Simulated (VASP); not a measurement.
Results of a VASP single-point calculation on MgTe (zincblende)

POSCAR

```
Mg Te
 1.0000000000000000
     0.0000000000000000    3.2331115452892232    3.2331115452892232
     3.2331115452892232    0.0000000000000000    3.2331115452892232
     3.2331115452892232    3.2331115452892232    0.0000000000000000
 Mg  Te
   1   1
Cartesian
  0.0000000000000000  0.0000000000000000 -0.0000000000000000
  1.6165557726446114  1.6165557726446114  1.6165557726446114
```

| Quantity | Value |
| --- | --- |
| gap between bands v and c | 2.41 eV |
| least direct gap | 2.41 eV |

Band v is the last that the valence electrons fill when counted band by band, and c is the next. Levels in eV from the top of v:

```csv
point,v−1,v,c,c+1
Γ,0.00,0.00,2.41,5.45
X,-1.18,-1.18,2.85,3.53
K,-1.93,-0.95,3.45,5.20
L,-0.42,-0.42,3.21,5.51
W,-1.87,-1.44,4.57,5.61
```

Which of these levels of theory gave these results?
A. PBE0
B. LDA
C. PBEsol
D. PBE with spin–orbit coupling
E. HSE06
F. r²SCAN
G. PBE

G.

The INCAR was:

```
EDIFF = 1E-7
LWAVE = .FALSE.
ISIF = 2
SIGMA = 0.02
NBANDS = 11
GGA = PE
IBRION = -1
LASPH = .TRUE.
NSW = 0
NELM = 120
PREC = Accurate
ENCUT = 520
ISMEAR = -1
LREAL = .FALSE.
LCHARG = .FALSE.
```

Timing: the PBE single point behind this (2 atoms in its input) needed 20 s (wall time) on one MPI rank of Intel Xeon Platinum 8488C. The command was `mpirun -np 1 vasp_std`. The host was shared with other jobs, which can slow a run.
